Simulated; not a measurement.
A free-standing honeycomb monolayer of LuP at its r2SCAN geometry, run in a plane-wave code at 4 levels of theory. No magnetic order. The prototype was imposed, so other structures may be more stable.

The LDA input:
```yaml
crystal:
  lattice:
    - [4.4582719794, 0.0, 0.0]
    - [-2.2291359897, 3.8609767911, 0.0]
    - [0.0, 0.0, 24.6]
  atoms:
    - { symbol: Lu, position: [0.3333333333, 0.6666666667, 0.3332898552] }
    - { symbol: P, position: [0.6666666667, 0.3333333333, 0.3333768115] }
  periodic: [true, true, false]
kpoints:
  mp_grid: { grid: [6, 6, 1] }
  band_path:
    path:
      - [0.0, 0.0, 0.0]
      - [0.5, 0.0, 0.0]
      - [0.3333333333, 0.3333333333, 0.0]
      - [0.0, 0.5, 0.0]
    npoints: 1
hamiltonian:
  xc: lda
scf:
  occupations: { method: fixed }
  n_extra_bands: 4
output:
  forces: true
  stress: true
  eigenvalues: true
```

Main results, then, where recorded, the levels near the gap in eV from the Fermi energy (columns number the bands from 0), one row a point of the path (Γ, M, K, M):
```
Crystal: 2 atoms, lattice volume = 423.447 Å³
Symmetry: 6 space group operations
Space group: P3m1 (ITA 156)
```
```
Basis set: ecut = 420 eV, 8321 PW (Γ)
k-points: 7 of 36 (time reversal used)
SCF converged after 7 iterations
Free energy (F): -15219.117980 eV
Fermi energy:    -4.914872 eV
--- Forces (eV/Å), atoms counted from 1 ---
  atom   1  Lu      0.00000      0.00000      0.00118
  atom   2  P       0.00000      0.00000    -0.00120
--- 2D stress c σ (N/m, compression-positive) ---
       -1.190243       0.000000       0.000000
        0.000000      -1.190243       0.000000
        0.000000       0.000000       0.000000
  P = ½ c Tr σ = -1.1902 N/m
```
```tsv
band_11	band_12	band_13	band_14	band_15	band_16	band_17
-4.424	-1.113	-1.113	-0.351	1.591	3.585	3.585
-4.463	-2.048	-0.427	0.000	2.299	2.831	3.130
-4.457	-1.752	-0.532	-0.369	2.170	2.298	2.698
-4.463	-2.048	-0.427	0.000	2.299	2.831	3.130
```

LDA gives an indirect gap of 1.59 eV, from M to Γ; the least direct gap is 1.94 eV at Γ.

Question: In the first input these blocks are replaced (the band path and keys that only write files left aside):
```yaml
hamiltonian:
  xc: pbe
scf:
  occupations: { method: fixed }
  n_extra_bands: 8
magnetization:
  noncollinear: true
  spin_orbit: true
```
What comes out?

Answer:
```
Basis set: ecut = 420 eV, 8321 PW (Γ)
k-points: 7 of 36 (time reversal used)
SCF converged after 9 iterations
Free energy (F): -15505.904333 eV
Fermi energy:    -4.689897 eV
--- Forces (eV/Å), atoms counted from 1 ---
  atom   1  Lu      0.00000      0.00000      0.00069
  atom   2  P       0.00000      0.00000    -0.00058
--- 2D stress c σ (N/m, compression-positive) ---
        0.230813       0.000000       0.000000
        0.000000       0.230813       0.000000
        0.000000       0.000000       0.000000
  P = ½ c Tr σ = 0.2308 N/m
```
```tsv
band_22	band_23	band_24	band_25	band_26	band_27	band_28	band_29	band_30	band_31	band_32	band_33	band_34	band_35
-3.549	-3.549	-1.089	-1.089	-1.077	-1.077	-0.333	-0.333	1.768	1.768	3.672	3.672	3.841	3.841
-3.595	-3.595	-1.978	-1.978	-0.397	-0.397	0.000	0.000	2.491	2.491	2.990	2.990	3.311	3.311
-3.650	-3.577	-1.677	-1.654	-0.705	-0.352	-0.349	-0.325	2.204	2.377	2.427	2.499	2.909	2.944
-3.595	-3.595	-1.978	-1.978	-0.397	-0.397	0.000	0.000	2.491	2.491	2.990	2.990	3.311	3.311
```
With PBE+SOC the valence top lies at M and the conduction bottom at Γ, 1.77 eV higher; the smallest vertical gap, at Γ, is 2.10 eV. The mean in-plane stress is +0.23 N/m (compression positive), so PBE+SOC would enlarge the cell's area.

r2SCAN. Against the first input these blocks differ (the band path and keys that only write files left aside):
```yaml
hamiltonian:
  xc: r2scan
```

```
Basis set: ecut = 500 eV, 10739 PW (Γ)
k-points: 7 of 36 (time reversal used)
SCF converged after 8 iterations
Free energy (F): -15503.773055 eV
Fermi energy:    -4.884757 eV
--- Forces (eV/Å), atoms counted from 1 ---
  atom   1  Lu      0.00000      0.00000      0.00107
  atom   2  P       0.00000      0.00000    -0.00099
--- 2D stress c σ (N/m, compression-positive) ---
       -0.005320       0.000000       0.000000
        0.000000      -0.005320       0.000000
        0.000000       0.000000       0.000000
  P = ½ c Tr σ = -0.0053 N/m
```
```tsv
band_11	band_12	band_13	band_14	band_15	band_16	band_17
-4.229	-1.100	-1.100	-0.341	2.201	4.202	4.202
-4.276	-1.966	-0.377	0.000	2.949	3.408	3.690
-4.267	-1.630	-0.525	-0.324	2.633	2.802	3.392
-4.276	-1.966	-0.377	0.000	2.949	3.408	3.690
```

r2SCAN gives an indirect gap of 2.20 eV, from M to Γ; the least direct gap is 2.54 eV at Γ. The mean stress is close to zero (-0.01 N/m).

HSE06+SOC. Against the first input these blocks differ (the band path and keys that only write files left aside):
```yaml
hamiltonian:
  xc: hse06
scf:
  occupations: { method: fixed }
  n_extra_bands: 8
magnetization:
  noncollinear: true
  spin_orbit: true
output:
  eigenvalues: true
```

```
Basis set: ecut = 420 eV, 8321 PW (Γ)
k-points: 7 of 36 (time reversal used)
Exchange kernel: α = 0.2500, screened, ω = 0.2079 Å⁻¹, Wigner–Seitz truncation, v(0) = 1046.8702 eV·Å³, q-mesh 6×6×1
hybrid outer 1: dexx = +1.527e-2 eV, tail = 4.95e-4 eV
hybrid outer 2: dexx = +2.104e-6 eV, tail = 2.15e-7 eV, Δε = 4.62e-3 eV
hybrid SCF converged: 2 outer / 12 inner (+7 warm-up)
Free energy (F): -15490.577280 eV
Fermi energy:    -5.224851 eV
```
```tsv
band_22	band_23	band_24	band_25	band_26	band_27	band_28	band_29	band_30	band_31	band_32	band_33	band_34	band_35
-6.039	-6.039	-1.165	-1.165	-1.126	-1.126	-0.289	-0.289	2.666	2.666	4.852	4.852	4.915	4.915
-6.079	-6.079	-2.126	-2.126	-0.302	-0.302	0.000	0.000	3.440	3.440	4.060	4.060	4.397	4.397
-6.110	-6.075	-1.774	-1.746	-0.777	-0.397	-0.256	-0.233	3.088	3.304	3.333	3.428	4.036	4.057
-6.079	-6.079	-2.126	-2.126	-0.302	-0.302	0.000	0.000	3.440	3.440	4.060	4.060	4.397	4.397
```

With HSE06+SOC the valence top lies at M and the conduction bottom at Γ, 2.67 eV higher; the smallest vertical gap, at Γ, is 2.96 eV.

Totals of different functionals, or with and without spin-orbit coupling, can't be compared.

Only the levels marked +SOC include spin-orbit coupling.

The meshes of the hybrids are coarse, so their gaps aren't converged to the digits shown.

For some runs the program warns that the potential is rough where the density is thin, which bears on empty states near the vacuum.

Time and hardware: 7 timed runs behind this (inputs of 2 atoms) took 3.1 to 35 s of wall time each (median 5.2 s), on 2 threads of AMD EPYC 7R13 (Zen 3), plus one NVIDIA H100 GPU for 4 of the runs. Among them: LDA single point, 3.8 s on 2 threads; PBE relaxation, 4.5 s on one NVIDIA H100 GPU, with 2 threads; r2SCAN relaxation, 5.2 s on one NVIDIA H100 GPU, with 2 threads; PBE band structure, 5.5 s on 2 threads; r2SCAN single point, 9.6 s on 2 threads. Each time covers all that its run computed. The hosts were shared, and the program was a development build.
